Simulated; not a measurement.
Level of theory: DFT PBE, scalar-relativistic, plane waves, PAW. All cells share a 420 eV cutoff and Γ-centred k meshes spaced at most about 0.3 Å⁻¹ (about 0.25 or finer for metals, 2π included). Collinear spin in cells that started with moments and kept them past the coarse steps, no spin elsewhere.

Temperature and zero-point effects are left out.

Two relaxed structures of Al2VN3:

A. (no spin)

```cif
data_structure
_symmetry_space_group_name_H-M 'P-62m'
_symmetry_Int_Tables_number 189
_cell_length_a 4.8626
_cell_length_b 4.8626
_cell_length_c 2.6123
_cell_angle_alpha 90.000
_cell_angle_beta 90.000
_cell_angle_gamma 120.000
_cell_volume 53.49
loop_
_atom_site_label
_atom_site_type_symbol
_atom_site_symmetry_multiplicity
_atom_site_Wyckoff_symbol
_atom_site_fract_x
_atom_site_fract_y
_atom_site_fract_z
_atom_site_occupancy
Al1 Al 2 c 0.33333 0.66667 0.00000 1
V1 V 1 a 0.00000 0.00000 0.00000 1
N1 N 3 g 0.00000 0.67143 0.50000 1
```

B. (site moments V 1.3 μB)

```cif
data_structure
_symmetry_space_group_name_H-M 'R32:H'
_symmetry_Int_Tables_number 155
_cell_length_a 4.9025
_cell_length_b 4.9025
_cell_length_c 7.8651
_cell_angle_alpha 90.000
_cell_angle_beta 90.000
_cell_angle_gamma 120.000
_cell_volume 163.71
loop_
_atom_site_label
_atom_site_type_symbol
_atom_site_symmetry_multiplicity
_atom_site_Wyckoff_symbol
_atom_site_fract_x
_atom_site_fract_y
_atom_site_fract_z
_atom_site_occupancy
Al1 Al 6 c 0.33333 0.66667 0.33445 1
V1 V 3 a 0.00000 0.00000 0.00000 1
N1 N 9 e 0.33333 0.33570 0.16667 1
```

Question: Which placement of the atoms is lower in energy, and by how much?

Answer: A is lower, by 89 meV/atom. The two share one framework of sites and differ in which element sits where. A has Al and V ordered on tungsten carbide sites, space group P-62m (No. 189), 8.9 Å³/atom and no gap on its mesh; B has Al and V ordered on tungsten carbide sites, space group R32 (No. 155), 9.1 Å³/atom and no gap. Counting N atoms around Al and V (those within 1.25 times the shortest such distance or 1.15 times the sum of covalent radii), A and B both have Al 6, V 6. Their magnetic states differ too. In A, around Al lie 6 N at 2.09 Å, 2 Al at 2.61 Å, 3 V at 2.81 Å and 3 Al at 2.81 Å; V is surrounded by 6 N at 2.06 Å, 2 V at 2.61 Å and 6 Al at 2.81 Å; N has 2 V at 2.06 Å and 4 Al at 2.09 Å. In B, Al has 6 N at 2.09 Å, 1 V at 2.61 Å, 1 Al at 2.64 Å, 3 V at 2.83 Å and 3 Al at 2.83 Å; around V lie 6 N at 2.10 Å, 2 Al at 2.61 Å and 6 Al at 2.83 Å; around N lie 4 Al at 2.09 Å and 2 V at 2.10 Å. Both come from invented guesses. A third cell relaxed alike, in P-3m1, lies 0.44 eV/atom below the lower of the two.

Another magnetic order may lie lower. Trial moments died out on the coarse mesh in P-62m; another magnetic start might hold. Cells relaxed within their symmetry can be saddle points.

Wall times with 6 atoms in the input, where recorded: PBE single point, 49 s; PBE cell relaxation (3 runs), 2.7 to 9.1 min each. They ran on one thread of Intel Xeon at 2.5 GHz (Skylake/Cascade Lake). Launch command: `dft run input.yaml --threads 1 --pin off --max-ram 2560MiB --backend cpu --events-out ev --progress --plain --runs-dir out`. This isn't a like-for-like benchmark. The hosts were shared, so the times are rough. The program was a development build.
